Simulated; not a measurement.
## Two states of CrCdF6

```
Cd Cr F
1.0
     5.29846    0.00000    0.00000
     2.42663   -4.55305    0.00000
     0.00000    0.00000   20.54609
Cd Cr F
1 1 6
Direct
  0.44554 0.46684 0.41370
  0.78246 0.81646 0.53053
  0.48921 0.10704 0.47686
  0.06913 0.82108 0.47797
  0.76933 0.50969 0.47971
  0.04415 0.54627 0.58630
  0.48706 0.83152 0.58357
  0.77672 0.13755 0.58211
```

Single point with PBE, dipole correction along c. Cutoff 420 eV, PAW datasets, 4×4×1 Γ-centred k mesh, methfessel-paxton filling (width 0.0141 eV).

State A: Cr2 up (collinear spin). State B: no moments (no spin polarisation).

Problem. Compare the two self-consistent states.

Solution. State A is lower by 52.7 meV an atom at zero smearing.

```csv
state,free energy (meV/atom),largest moment in a small sphere (μB),net moment (μB/cell),gap on mesh (eV),pressure (GPa),largest force (eV/Å)
A,0.0,1.22,2.00,0.05,-2.1,5.91
B,52.7,0.00,0.00,0.06,-2.3,5.00
```

Origin: a slab in vacuum, so it need not be a known compound. Caveats: the exchange-correlation potential is rough where the density is thin; semilocal functionals often miss the gap of such magnets; the k mesh is coarse if the cell is a metal; atoms or cell far from equilibrium; the gap is not wide against the smearing; stress is the mean over slab and vacuum.

Of two timed runs behind this (inputs of 8 atoms), the shorter needed 34 s of wall time and the longer 2 min, on one thread (processor not recorded). The program was a development build.
